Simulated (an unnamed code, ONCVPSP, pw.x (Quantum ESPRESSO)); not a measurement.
# W: does the ONCV potential hold in the solid?

* Element: W (Z = 74)
* Generator: ONCVPSP 4.0.1.1 (patched build)
* Type: optimised norm-conserving Vanderbilt (ONCV)
* Functional: PBE
* Relativity: scalar-relativistic
* Frozen core: [Kr] 4d10 4f14
* Valence charge: 14
* Reference configuration: 5s2 5p6 5d4 6s2
* Partial waves: 5s+6s: rc 1.35 bohr, ncon 4, nbas 8, qcut 7.7 1/bohr, 3 projectors, debl 1.1 Ha; 5p: rc 1.55 bohr, ncon 3, nbas 7, qcut 9.4 1/bohr, 3 projectors, debl 1.3 Ha; 5d: rc 2.05 bohr, ncon 4, nbas 8, qcut 7.9 1/bohr, 2 projectors, debl 1.2 Ha
* Local potential: polynomial inside 1.15 bohr (lpopt 5, dvloc0 -1 Ha)
* Core correction: none

In the p channel the program set the typed energies aside and used -1.588, 0.250, 1.550 Ha.

Crystal test: fcc W in pw.x 7.5, no spin, 14³ k-points, Fermi–Dirac smearing 0.01 Ry, cutoffs 85/340 Ry. The reference is all-electron LAPW (unnamed code) with the same functional, mesh and smearing; V0 and B0 come from Birch–Murnaghan fits to the pressures at five volumes. Errors are pseudo minus all-electron; Δ is the rms difference of the E(V) curves that follow from these fits, minima aligned, over ±6 % about the mean V0. Mesh and smearing are coarse, so the numbers serve the comparison and aren't converged zero-temperature values; the lattice is a test structure that the element need not adopt.

```json
{"V (Å³/atom)": "15.654", "P all-electron (GPa)": "15.90", "P pseudo (GPa)": "12.01"}
{"V (Å³/atom)": "16.066", "P all-electron (GPa)": "7.42", "P pseudo (GPa)": "3.88"}
{"V (Å³/atom)": "16.478", "P all-electron (GPa)": "-0.06", "P pseudo (GPa)": "-3.28"}
{"V (Å³/atom)": "16.890", "P all-electron (GPa)": "-6.66", "P pseudo (GPa)": "-9.61"}
{"V (Å³/atom)": "17.302", "P all-electron (GPa)": "-12.47", "P pseudo (GPa)": "-15.17"}
```

All-electron: a0 = 4.039 Å (V0 = 16.47 Å³/atom), B0 = 280.9 GPa.

Pseudopotential: mean pressure error (GPa): -3.26; a0 (Å): 4.023; a0 error (%): -0.39; B0 error (%): +0.4; Δ (meV/atom): 11.9.

Task: At the middle volume, how do free energy and pressure move when the wave cutoff is lowered (ecutrho kept at four times it)?

Result:

```json
{"cutoff (Ry)": "38", "shift of F (meV/atom)": "+3612.4", "shift of P (GPa)": "-121.10"}
{"cutoff (Ry)": "51", "shift of F (meV/atom)": "+475.3", "shift of P (GPa)": "-27.29"}
{"cutoff (Ry)": "68", "shift of F (meV/atom)": "+17.9", "shift of P (GPa)": "-1.52"}
```

Input at the middle volume:

```
&control
  calculation='scf', prefix='x', pseudo_dir='./', outdir='./tmp', tstress=.true., disk_io='none'
/
&system
  ibrav=0, nat=1, ntyp=1, ecutwfc=85, ecutrho=340, nbnd=15,
  occupations='smearing', smearing='fd', degauss=0.01
/
&electrons
  conv_thr=1e-09, mixing_beta=0.4, electron_maxstep=70
/
ATOMIC_SPECIES
W 1.0 W.UPF
CELL_PARAMETERS angstrom
  0.00000000 2.01972156 2.01972156
  2.01972156 0.00000000 2.01972156
  2.01972156 2.01972156 0.00000000
ATOMIC_POSITIONS crystal
W 0.0000 0.0000 0.0000
K_POINTS automatic
14 14 14 0 0 0
```

```bash
pw.x < W.scf.in > W.scf.out
```

Lines of the output:

```
Message from routine setup:
     using ibrav=0 with symmetry is DISCOURAGED, use correct ibrav instead
     lattice parameter (alat)  =       5.3977  a.u.
     unit-cell volume          =     111.1991 (a.u.)^3
     number of electrons       =        14.00
     number of Kohn-Sham states=           15
     kinetic-energy cutoff     =      85.0000  Ry
     charge density cutoff     =     340.0000  Ry
     scf convergence threshold =      1.0E-09
     Exchange-correlation= PBE
     number of k points=   104  Fermi-Dirac smearing, width (Ry)=  0.0100
     iteration #  1     ecut=    85.00 Ry     beta= 0.40
     total energy              =    -136.39676301 Ry
     estimated scf accuracy    <       0.03837946 Ry
     iteration #  2     ecut=    85.00 Ry     beta= 0.40
     total energy              =    -136.39750252 Ry
     estimated scf accuracy    <       0.00557953 Ry
     iteration #  3     ecut=    85.00 Ry     beta= 0.40
     total energy              =    -136.39822629 Ry
     estimated scf accuracy    <       0.00032092 Ry
     iteration #  4     ecut=    85.00 Ry     beta= 0.40
     total energy              =    -136.39824643 Ry
     estimated scf accuracy    <       0.00000377 Ry
     iteration #  5     ecut=    85.00 Ry     beta= 0.40
     total energy              =    -136.39824837 Ry
     estimated scf accuracy    <       0.00000033 Ry
     iteration #  6     ecut=    85.00 Ry     beta= 0.40
     total energy              =    -136.39824844 Ry
     estimated scf accuracy    <          3.8E-09 Ry
     iteration #  7     ecut=    85.00 Ry     beta= 0.40
     total energy              =    -136.39824845 Ry
     estimated scf accuracy    <          1.1E-09 Ry
     iteration #  8     ecut=    85.00 Ry     beta= 0.40
     the Fermi energy is    21.1632 ev
!    total energy              =    -136.39824845 Ry
     estimated scf accuracy    <          2.8E-11 Ry
     smearing contrib. (-TS)   =      -0.00527927 Ry
     The total energy is F=E-TS. E is the sum of the following terms:
     one-electron contribution =     -19.69481075 Ry
     hartree contribution      =      16.39577369 Ry
     xc contribution           =     -15.37075278 Ry
     ewald contribution        =    -117.72317934 Ry
     convergence has been achieved in   8 iterations
          total   stress  (Ry/bohr**3)                   (kbar)     P=      -32.84
     Message from routine punch:
     Nothing written, as per user request (disk_io='none')
```

The run at the middle volume (104 k-points, 8 iterations) took about 26 s on one core of a shared host (Intel(R) Xeon(R) Platinum 8259CL CPU @ 2.50GHz, 96 threads, 755 GiB, load 46).
